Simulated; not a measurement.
Input and command of a plane-wave DFT calculation:

```yaml
crystal:
  lattice:
    - [0.0, 3.9182709055, 3.9182709055]
    - [3.9182709055, 0.0, 3.9182709055]
    - [3.9182709055, 3.9182709055, 0.0]
  atoms:
    - { symbol: Mn, position: [0.25, 0.25, 0.25], spin: 5.06 }
    - { symbol: Mn, position: [0.75, 0.75, 0.75], spin: 5.06 }
    - { symbol: Fe, position: [0.5, 0.5, 0.5], spin: 4.14 }
    - { symbol: Sb, position: [0.0, 0.0, 0.0] }
    - { symbol: O, position: [0.7499330958, 0.2500669042, 0.2500669042], spin: 0.2 }
    - { symbol: O, position: [0.2500669042, 0.7499330958, 0.2500669042], spin: 0.2 }
    - { symbol: O, position: [0.2500669042, 0.7499330958, 0.7499330958], spin: 0.2 }
    - { symbol: O, position: [0.7499330958, 0.2500669042, 0.7499330958], spin: 0.2 }
    - { symbol: O, position: [0.2500669042, 0.2500669042, 0.7499330958], spin: 0.2 }
    - { symbol: O, position: [0.7499330958, 0.7499330958, 0.2500669042], spin: 0.2 }
basis:
  ecutwfc: 420
kpoints:
  mp_grid: { grid: [8, 8, 8] }
hamiltonian:
  xc: pbe
scf:
  occupations: { method: gaussian, width: 0.1 }
output:
  forces: true
  stress: true
  eigenvalues: true
  populations: true
magnetization:
  spin_polarized: true
relax:
  adjacent_minimum: "off"
  f_tol: 0.01
  max_steps: 80
  cell: { stress_tol: 0.05 }
```

```bash
dft run input.yaml --threads 1 --pin off --max-ram 2560MiB --backend cpu --events-out ev --progress --plain --runs-dir out
```

Processor: Arm Neoverse V2, 1 thread, on a host shared with other jobs.

Estimate time, memory and problem size.

About 4.6 min on 1 thread of Arm Neoverse V2 (shared host), peak memory 0.85 GiB. It solves 68 bands at 29 k points (the mesh reduced by symmetry) with about 2397 plane waves (on the last cell), in 66 SCF iterations over 5 ionic steps.
